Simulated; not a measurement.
Level of theory: DFT PBE, scalar-relativistic, plane waves, PAW. Settings: cutoff 420 eV, Γ-centred meshes spaced at most about 0.3 Å⁻¹, and about 0.25 Å⁻¹ or finer for metals (2π included), Gaussian smearing. No spin polarisation.

Each guess is relaxed in cell and atoms at zero pressure, on a coarse mesh first where it starts far from rest and then on a converged one. The steps can't lower the symmetry of the start, but it can rise. Energies are static (0 K, no zero-point motion).

Two unrelaxed guesses for Bi3O:

A.

```
Bi O
1.0
     4.31662    0.00000    0.00000
    -2.15831    3.73830    0.00000
     0.00000    0.00000    6.75270
Bi O
3 1
Direct
  0.33333 0.66667 0.50000
  0.66667 0.33333 0.50000
  0.00000 0.00000 0.00000
  0.00000 0.00000 0.50000
```

B.

```
Bi O
1.0
     3.14979    0.00000    0.00000
     0.00000    3.14979    0.00000
     0.00000    0.00000   10.36784
Bi O
3 1
Cartesian
  1.5749 1.5749 7.6129
  0.0000 0.0000 5.1839
  1.5749 1.5749 2.7549
  0.0000 0.0000 0.0000
```

Question: Do they relax into the same structure? If not, which is lower?

Answer: No. B ends lower, by 46 meV/atom. A: P6/mmm at 27.2 Å³/atom → P6/mmm at 28.3 Å³/atom; B: P4/mmm at 25.7 Å³/atom → P4/mmm at 24.3 Å³/atom. Counting Bi atoms around O (those within 1.25 times the shortest such distance or 1.15 times the sum of covalent radii; the shortest distance is added where it is long for a bond), the end of A has O 2 and the end of B has O 8 from 2.8 Å. End of A. Conventional cell: a = 5.390 Å, c = 4.506 Å. Bi on a site of symmetry -6m2 is surrounded by 3 O at 3.11 Å and 3 Bi at 3.11 Å; around Bi on a site of symmetry 6/mmm lie 2 O at 2.25 Å; O is surrounded by 2 Bi at 2.25 Å and 6 Bi at 3.11 Å. End of B. Conventional cell: a = 3.338 Å, c = 8.735 Å. Bi on a site of symmetry 4mm has 4 O at 2.82 Å, 1 Bi at 3.08 Å, 4 Bi at 3.34 Å and 4 Bi at 3.68 Å; Bi on a site of symmetry 4/mmm has 4 Bi at 3.34 Å and 8 Bi at 3.68 Å; around O lie 8 Bi at 2.82 Å and 4 O at 3.34 Å.

Ends held by symmetry can be saddle points. Neither end is the lowest form computed: that has space group R3 (No. 146) and lies 178 meV/atom below the better end. Spin–orbit coupling, which can matter for Bi, is left out. In P4/mmm, P6/mmm an odd number of electrons in the primitive cell allows no gap without spin; a larger cell or a magnetic state could open one. Some candidate types were left out of the draw beforehand, so a known form may be missing.
